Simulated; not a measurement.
# YbS (rocksalt): exact exchange against the cheap answer (a further series), part 2 of 3

How far do hybrid functionals move YbS (rocksalt) from its cheap description, and at what price?

DFT at several levels, plane waves, PAW.

**3. HSE06 form (screening 0.3 Å⁻¹)**

Contents of input.yaml:

```yaml
crystal:
  lattice:
    - [0.0, 2.838498843, 2.838498843]
    - [2.838498843, 0.0, 2.838498843]
    - [2.838498843, 2.838498843, 0.0]
  atoms:
    - { symbol: Yb, position: [0.5, 0.5, 0.5] }
    - { symbol: S, position: [0.0, 0.0, 0.0] }
basis:
  ecutwfc: 420
  ecutrho_ratio: 4
kpoints:
  mp_grid: { grid: [6, 6, 6] }
hamiltonian:
  xc: { preset: hse06, exx: { coeff: 0.25, omega: 0.3 } }
scf:
  occupations: { method: gaussian, width: 0.05 }
  n_extra_bands: 9
output:
  forces: true
  stress: true
  eigenvalues: true
  populations: true
  hubbard: { sites: [{ species: Yb, l: f }] }
  dos: { projected: true, de: 0.02 }
```

Run with:

```bash
$ dft run input.yaml --threads 4 --pin off --max-ram 6144MiB --backend cpu --events-out ev --progress --plain --runs-dir out
```

Output:

```text
Warning: output.stress: scf.convergence.dr2_threshold = 1e-7 eV (the SCF's general default) is looser than the 2e-10 eV advised for a printed stress (1e-10 eV for each atom of the cell: 2). What an SCF threshold leaves in a stress goes as its square root, and in the free energy as the threshold itself, and one threshold admits the most on a small cell: of the crystals measured, under no hybrid functional and no lock of the moments, on runs that ended without the residual-converged pass, on stresses that held no estimate of that error, the worst erred by over 100 MPa in a component at 1e-7 eV an atom and by under 5 at 1e-10. Set scf.convergence.dr2_threshold to 2e-10 eV or tighter. The threshold is an SCF's pass mark: one that does not reach it within its budget of iterations ends unconverged, or closes short of it on a stop that the run arms, and scf.convergence.dr2_threshold's page says what that costs each kind of run
Warning: output.stress: scf.exx.energy_threshold = 1e-6 eV is looser than the 2e-8 eV advised for a stress under a hybrid functional (1e-8 eV for each atom of the cell: 2). Every SCF of the exchange loop can meet its threshold on dr2 while the loop round them stops early: no threshold on dr2 bounds what that leaves in the stress. Set scf.exx.energy_threshold to 2e-8 eV or tighter. The threshold is the loop's pass mark: a loop that does not reach it within its budget of cycles ends unconverged, and scf.exx.energy_threshold's page has the law
Warning: RAYON_NUM_THREADS=4 ignored (pool sized by the plan → 4); use --threads N
Yb: projections on atomic orbitals take those of the free atom [Kr 4d10] 4f14 5s2 5p6 5d0 6s2, of charge +0.00 (hamiltonian.pseudopotentials.projection_atoms); the dataset's partial waves leave at most 1.5e-4 of an orbital's norm unspanned inside its sphere
scf.n_extra_bands = 9 over 15 filled bands (N_el = 30.0): the run solves 24 bands
Engine: dft, aarch64-unknown-linux-gnu
Pseudopotentials: kind: paw
Pseudopotential: Yb, paw, valence charge 24, recommended cutoff 420 eV (normal), Yb.paw
Pseudopotential: S, paw, valence charge 6, recommended cutoff 420 eV (normal), S.paw
Functional definition: unnamed
  parameter a_1 = 0.25
  parameter omega_1 = 0.3/angstrom
  exchange = pbe_x + (-a_1)*pbe_x_sr(omega_1) + a_1*exact_x_sr(omega_1)
  correlation = pbe_c
Crystal: 2 atoms, lattice volume = 45.740 Å³
Basis set: ecut = 420 eV, 893 PW (Γ), exchange–correlation on 54×54×54 points (8 copies of the dense FFT grid, shifted against one another)
Bands: 24, of which v1, the nominal top of the filled ones, is band 15 counted from 1 (14 counted from 0)
Symmetry: 48 space group operations
Space group: Fm-3m (ITA 225), of the structure as read, at distance tolerance 3.6e-5 Å
k-points: 16 of 216
Non-local potential: Yb, projectors of the file, l = 0: 3, l = 1: 2, l = 2: 2, l = 3: 3
Non-local potential: S, projectors of the file, l = 0: 2, l = 1: 2, l = 2: 2
PAW form: soft (Blöchl's): semilocal exchange-correlation on the pseudo side does not see the compensation charge
PAW frozen core: Yb, regenerated for the run's functional, and the local potential with it (the file was generated under x = pbe(κ = 0.804, μ = 0.2195149727645171), c = pbe(β = 0.06672455060314922))
PAW frozen core: S, regenerated for the run's functional, and the local potential with it (the file was generated under x = pbe(κ = 0.804, μ = 0.2195149727645171), c = pbe(β = 0.06672455060314922))
PAW one-centre angular grid: Yb, 590 points (default); XC on 64 Gauss nodes
PAW one-centre angular grid: S, 110 points (default); XC on 64 Gauss nodes
Initial density: superposition of atomic densities (neutral atoms: chi_scale 0, normalization atom), corrected by the library's trained network
Initial wavefunctions: pseudopotential atomic-orbital guess
Functional: x = pbe(κ = 0.804, μ = 0.2195149727645171), c = pbe(β = 0.06672455060314922), warm-up for x = pbe(κ = 0.804, μ = 0.2195149727645171) + 0.25 (exact − pbe) at short range (hse, ω = 0.3 Å⁻¹), c = pbe(β = 0.06672455060314922)
SCF iter   1: F=—  HF=-14701.317346 eV  |F-HF|=—  |Δ(HF+E_count)|=         —  Δρ=1.26e-2  dr2=6.28e-2  ethr=1.77e-3  ⟨swp⟩=8.7  Hψ=1742  notcnv=0
preconditioner: auto → none  [insulator: Δε(μ)=0.102 eV  Ē_g=13.097 eV  σ=0.050 eV  W_gap=0.82  n_scr=14 (ndim 8)  ℏωp=29.1 eV  f_vac=0.000  D(μ)=0.46/eV (n_scr^D=0)]
iter 2 solved again at ethr=1.21e-5 eV; its pass at ethr=2.09e-4 eV (dr2=3.62e-3 eV) is discarded
SCF iter   2: F=—  HF=-14701.304932 eV  |F-HF|=—  |Δ(HF+E_count)|=   1.24e-2  Δρ=2.19e-3  dr2=2.67e-3  ethr=1.21e-5  ⟨swp⟩=4.4  Hψ=1605  notcnv=0  defer=5
eigensolver tolerance schedule: the retry pair's looser diagonalisation over-reported the residual by 0.36 of it (diagonalisation noise at 0.39 of the residual, at the tolerance the schedule requests for it); recorded, not acted on — ethr = c·dr2/N_el stays at c = 1.0e-1
SCF iter   3: F=—  HF=-14701.303927 eV  |F-HF|=—  |Δ(HF+E_count)|=   1.01e-3  Δρ=5.97e-4  dr2=1.77e-4  ethr=8.89e-6  ⟨swp⟩=2.3  Hψ=649  notcnv=0  defer=3
SCF iter   4: F=—  HF=-14701.303824 eV  |F-HF|=—  |Δ(HF+E_count)|=   1.02e-4  Δρ=9.93e-5  dr2=3.64e-6  ethr=5.89e-7  ⟨swp⟩=3.9  Hψ=779  notcnv=0  defer=2
SCF iter   5: F=—  HF=-14701.303822 eV  |F-HF|=—  |Δ(HF+E_count)|=   2.61e-6  Δρ=3.90e-5  dr2=8.25e-7  ethr=1.21e-8  ⟨swp⟩=4.4  Hψ=1006  notcnv=0  defer=1
SCF iter   6: F=—  HF=-14701.303821 eV  |F-HF|=—  |Δ(HF+E_count)|=   1.04e-7  Δρ=6.28e-6  dr2=2.23e-8  ethr=2.75e-9  ⟨swp⟩=2.1  Hψ=630  notcnv=0  defer=1
SCF iter   7: F=-14701.303821 eV  HF=-14701.303821 eV  |F-HF|=2.40e-10  |Δ(HF+E_count)|=   3.99e-9  Δρ=9.53e-7  dr2=3.58e-10  ethr=7.42e-11  ⟨swp⟩=4.4  Hψ=882  notcnv=0  defer=1
SCF 1 converged in 7 iterations: F = -14701.303821 eV  dr2 = 3.58e-10
Initial density: handed on by an earlier stage of this run
Initial wavefunctions: those handed on with the density
Functional: x = pbe(κ = 0.804, μ = 0.2195149727645171) + 0.25 (exact − pbe) at short range (hse, ω = 0.3 Å⁻¹), c = pbe(β = 0.06672455060314922)
Exchange kernel: α = 0.2500, screened, ω = 0.3000 Å⁻¹, Wigner–Seitz truncation, v(0) = 502.6424 eV·Å³, q-mesh 6×6×6, nearest image of the exchange supercell L = 24.09 Å, pair-density grid 15×15×15, without the augmentation charges, whose exchange is taken in its separable form by FFT convolution over the k-point mesh (sized by the pseudopotential files, 24×24×24 at the most), smooth part of the exact exchange by density-matrix convolution
Frozen-core exchange: fock
iter 1 solved again at ethr=1.98e-3 eV; its pass at ethr=1.00e-1 eV (dr2=5.94e-1 eV) is discarded
SCF iter   1: F=—  HF=-14701.260948 eV  |F-HF|=—  |Δ(HF+E_count)|=         —  Δρ=4.51e-2  dr2=8.31e-1  ethr=1.98e-3  ⟨swp⟩=3.4  Hψ=1601  notcnv=0
eigensolver tolerance schedule calibrated: the retry pair's looser diagonalisation under-reported the residual by θ = 0.21 (0.13/decade); ethr = c·dr2/N_el runs at the constant in force after the calibration composes with the one it found (an armed cap, an earlier calibration), c = 6.3e-2
preconditioner: auto → none  [insulator: Δε(μ)=2.015 eV  Ē_g=15.743 eV  σ=0.050 eV  W_gap=1.00  n_scr=14 (ndim 8)  ℏωp=29.1 eV  f_vac=0.000  D(μ)=0.00/eV (n_scr^D=0)]
[... 10 lines left out ...]
SCF iter  12: F=—  HF=-14700.886714 eV  |F-HF|=—  |Δ(HF+E_count)|=   3.33e-4  Δρ=2.75e-4  dr2=3.19e-5  ethr=6.69e-8  ⟨swp⟩=4.9  Hψ=1040  notcnv=0
SCF iter  13: F=-14700.886702 eV  HF=-14700.886702 eV  |F-HF|=2.98e-7  |Δ(HF+E_count)|=   1.18e-5  Δρ=1.53e-5  dr2=2.59e-6  ethr=6.21e-8  ⟨swp⟩=4.0  Hψ=895  notcnv=0
SCF 2 stopped early in 13 iterations: F = -14700.886702 eV  dr2 = 2.59e-6
hybrid outer 1: dexx = +2.679e-2 eV, tail = 3.31e-4 eV
Exchange kernel: α = 0.2500, screened, ω = 0.3000 Å⁻¹, Wigner–Seitz truncation, v(0) = 502.6424 eV·Å³, q-mesh 6×6×6, nearest image of the exchange supercell L = 24.09 Å, pair-density grid 15×15×15, without the augmentation charges, whose exchange is taken in its separable form by FFT convolution over the k-point mesh (sized by the pseudopotential files, 24×24×24 at the most), smooth part of the exact exchange by density-matrix convolution
Frozen-core exchange: fock
SCF iter   1: F=—  HF=-14700.884639 eV  |F-HF|=—  |Δ(HF+E_count)|=         —  Δρ=3.21e-4  dr2=2.48e-5  ethr=5.52e-6  ⟨swp⟩=3.0  Hψ=861  notcnv=0
preconditioner: auto → none  [insulator: Δε(μ)=0.737 eV  Ē_g=14.749 eV  σ=0.050 eV  W_gap=1.00  n_scr=14 (ndim 8)  ℏωp=29.1 eV  f_vac=0.004  D(μ)=0.00/eV (n_scr^D=0)]
SCF iter   2: F=—  HF=-14700.884635 eV  |F-HF|=—  |Δ(HF+E_count)|=   3.89e-6  Δρ=1.35e-4  dr2=4.68e-6  ethr=6.83e-8  ⟨swp⟩=3.6  Hψ=729  notcnv=0
SCF iter   3: F=—  HF=-14700.884638 eV  |F-HF|=—  |Δ(HF+E_count)|=   2.45e-6  Δρ=2.45e-5  dr2=4.48e-7  ethr=1.37e-8  ⟨swp⟩=3.7  Hψ=861  notcnv=0
SCF iter   4: F=—  HF=-14700.884638 eV  |F-HF|=—  |Δ(HF+E_count)|=   5.49e-8  Δρ=1.03e-5  dr2=4.85e-8  ethr=9.09e-10  ⟨swp⟩=2.8  Hψ=736  notcnv=0  defer=1
SCF iter   5: F=—  HF=-14700.884638 eV  |F-HF|=—  |Δ(HF+E_count)|=   1.25e-7  Δρ=7.94e-6  dr2=2.32e-8  ethr=1.31e-10  ⟨swp⟩=3.9  Hψ=843  notcnv=0
SCF iter   6: F=-14700.884638 eV  HF=-14700.884638 eV  |F-HF|=1.86e-10  |Δ(HF+E_count)|=   1.13e-8  Δρ=1.12e-6  dr2=4.26e-10  ethr=7.64e-11  ⟨swp⟩=4.0  Hψ=828  notcnv=0
SCF 3 converged in 6 iterations: F = -14700.884638 eV  dr2 = 4.26e-10
  Residual-converged pass: ⟨swp⟩=3.5  Hψ=777  notcnv=0  max |occ|·‖R‖ = 2.4e-6 eV (tolerance 2.4e-6 eV)  dr2=4.37e-10  dr2_onsite=3.31e-10  max |Δocc| = 8.5e-33
hybrid outer 2: dexx = +3.906e-6 eV, tail = 9.18e-7 eV, Δε = 1.48e-2 eV (about 1.07e-3 eV left of the loop's levels)
Exchange kernel: α = 0.2500, screened, ω = 0.3000 Å⁻¹, Wigner–Seitz truncation, v(0) = 502.6424 eV·Å³, q-mesh 6×6×6, nearest image of the exchange supercell L = 24.09 Å, pair-density grid 15×15×15, without the augmentation charges, whose exchange is taken in its separable form by FFT convolution over the k-point mesh (sized by the pseudopotential files, 24×24×24 at the most), smooth part of the exact exchange by density-matrix convolution
Frozen-core exchange: fock
SCF iter   1: F=—  HF=-14700.884638 eV  |F-HF|=—  |Δ(HF+E_count)|=         —  Δρ=3.73e-6  dr2=1.72e-9  ethr=1.53e-8  ⟨swp⟩=3.1  Hψ=792  notcnv=0
preconditioner: auto → none  [insulator: Δε(μ)=0.743 eV  Ē_g=14.753 eV  σ=0.050 eV  W_gap=1.00  n_scr=14 (ndim 8)  ℏωp=29.1 eV  f_vac=0.004  D(μ)=0.00/eV (n_scr^D=0)]
SCF iter   2: F=-14700.884638 eV  HF=-14700.884638 eV  |F-HF|=4.91e-11  |Δ(HF+E_count)|=   1.12e-9  Δρ=9.44e-7  dr2=2.69e-10  ethr=5.14e-12  ⟨swp⟩=4.1  Hψ=1081  notcnv=0
SCF 4 converged in 2 iterations: F = -14700.884638 eV  dr2 = 2.69e-10
  Residual-converged pass: ⟨swp⟩=2.3  Hψ=554  notcnv=0  max |occ|·‖R‖ = 2.4e-6 eV (tolerance 2.4e-6 eV)  dr2=2.68e-10  dr2_onsite=6.70e-11  max |Δocc| = 3.8e-34
hybrid outer 3: dexx = +3.075e-9 eV, tail = 1.16e-9 eV, Δε = 3.83e-4 eV (about 4.31e-5 eV left of the loop's levels), ΔF = 2.31e-29 eV/Å (tail 2.39e-29)
hybrid SCF converged: 3 outer / 21 inner (+7 warm-up), last move |dexx| = 3.08e-9 eV, tail = 1.16e-9 eV
Stability not checked: this state was not tested for a lower state beside it, because the functional holds exact exchange (a hybrid, or Hartree-Fock), whose exchange loop this test does not read (fock_operator; see scf.lower_state_search)
Free energy (F): -14700.884638 eV
Frozen-core exchange: fock
Harris-Foulkes:  -14700.884638 eV  (|F-HF|=4.91e-11)
Internal energy: -14700.884638 eV  (E = F + TS)
E sigma→0 (E₀):  -14700.884638 eV
Fermi energy:    11.413463 eV
--- Per-component energies (eV) ---
  E_band       = 26.909330
  E_kinetic    = 457.378969
  E_local      = -6372.440051  (includes V_loc(G=0)·N_el)
  E_nonlocal   = 582.582204
  E_hartree    = 2800.959259
  E_xc         = -211.758218
  E_vxc        = -234.406046  (∫ρ·V_xc dr)
  E_exx        = -104.246433  (= α·E_x^exact, valence–valence)
  E_paw        = -7898.365072  (= ΣΔE_a)
  E_vpaw       = 200.368835  (= ΣTr[D̂ρ^β])
  E_aug_tail   = 0.000005  (compensation charges beyond the density's cutoff)
  E_ewald      = -3956.643032
  E_core_change = 1.647731  (= ΣΔE_core)
  E_smearing   = -0.000000  (= −TS)
  E_closure    = -0.000000  (closes the sum)
  Σ components = -14700.884638   (vs F -14700.884638, Δ=1.82e-12)
--- Forces (eV/Å), atoms counted from 1 ---
  atom   1  Yb     0.00000000     0.00000000     0.00000000
  atom   2  S      0.00000000    -0.00000000    -0.00000000
  max |Σ_I F_I| component: 7.15e-29 eV/Å
--- Stress (GPa, compression-positive) ---
        1.010007      -0.000000      -0.000000
        0.000000       1.010007       0.000000
       -0.000000      -0.000000       1.010007
  P = ⅓ Tr σ = 1.0100 GPa (10.100 kbar)
--- Band table (eV; the first three rows and the last of 16) ---
  k-point 0: bands = ["-41.3867", "-12.6514", "-12.6514", "-12.6514", "-3.7340", "8.5389", "8.5389", "8.5389", "10.5494", "10.6602", "10.6602", "10.6602", "11.0421", "11.0421", "11.0421", "13.5070", "14.2166", "14.2166", "14.2166", "15.2736", "15.2736", "20.5034", "26.8753", "26.8753"]
  k-point 1: bands = ["-41.3848", "-12.7300", "-12.6561", "-12.6561", "-3.4666", "7.5050", "8.2296", "8.2296", "10.5558", "10.6329", "10.6329", "10.6609", "10.8120", "10.8594", "10.8594", "14.0631", "14.7905", "14.7905", "15.1483", "16.2595", "16.2595", "21.8346", "24.1715", "25.1636"]
  k-point 2: bands = ["-41.3809", "-12.8799", "-12.6655", "-12.6655", "-2.8892", "5.9153", "7.6823", "7.6823", "10.5596", "10.5866", "10.5866", "10.6622", "10.6783", "10.6863", "10.6863", "14.5588", "16.2500", "16.2500", "17.1610", "18.4314", "18.4314", "21.2597", "22.2698", "22.2698"]
  k-point 15: bands = ["-41.3764", "-12.8352", "-12.7697", "-12.7508", "-2.8509", "6.8371", "7.1674", "7.4332", "10.5856", "10.6102", "10.6160", "10.6367", "10.6377", "10.6478", "10.7232", "13.4992", "16.0277", "16.7097", "18.0958", "19.1297", "19.1529", "21.5234", "23.2510", "23.2992"]
--- Löwdin populations: 2 sites ---
  site symbol       q [e]
     0     Yb     23.7543
     1      S      6.2109
  spilling = 0.001160 (of n_electrons = 30.000000)
--- Occupation matrices: 1 shell (Löwdin-built; ε = 2.00e-2, provisional) ---
  Yb0 f_4F: site group Oh (m-3m)
  Yb0 f_4F -      Tr n = 6.9791  λ = 0.996 0.996 0.996 0.998 0.998 0.998 0.998  [7× z3 0.14 (T1u 0.43) T1u(0.43)]
  Tr n, λ and their labels are of the run-group-symmetrised matrices; stabiliser: 96 of 96 elements of G0×{1,Θ} (closed), max defect 5.5e-15 at τ = 4.2e-3
```

It took 26 s on 4 threads of Arm Neoverse N1, shared host; peak memory 1.4 GiB.

This gives: volume 22.870 Å³/atom, pressure 1.01 GPa, gap on the mesh 0.74 eV.

Counts of states by energy window, in eV from the valence-band top:

```tsv
from	to	total	Yb 4f	S 3p	Yb 5d
-7	-6	0.00	0.00	0.00	0.00
-6	-5	0.62	0.00	0.38	0.15
-5	-4	1.30	0.01	0.93	0.20
-4	-3	3.79	0.12	2.99	0.60
-3	-2	0.29	0.03	0.23	0.02
-2	-1	0.00	0.00	0.00	0.00
-1	0	14.00	13.78	0.12	0.08
0	1	0.00	0.00	0.00	0.00
1	2	0.20	0.00	0.01	0.17
2	3	0.66	0.01	0.05	0.51
3	4	1.31	0.01	0.10	0.89
```

The projection uses the shells of the potentials' files: it has no valence p orbitals on Yb, so such weight is missing from the shares.

(Part 2 of 3 ends here.)
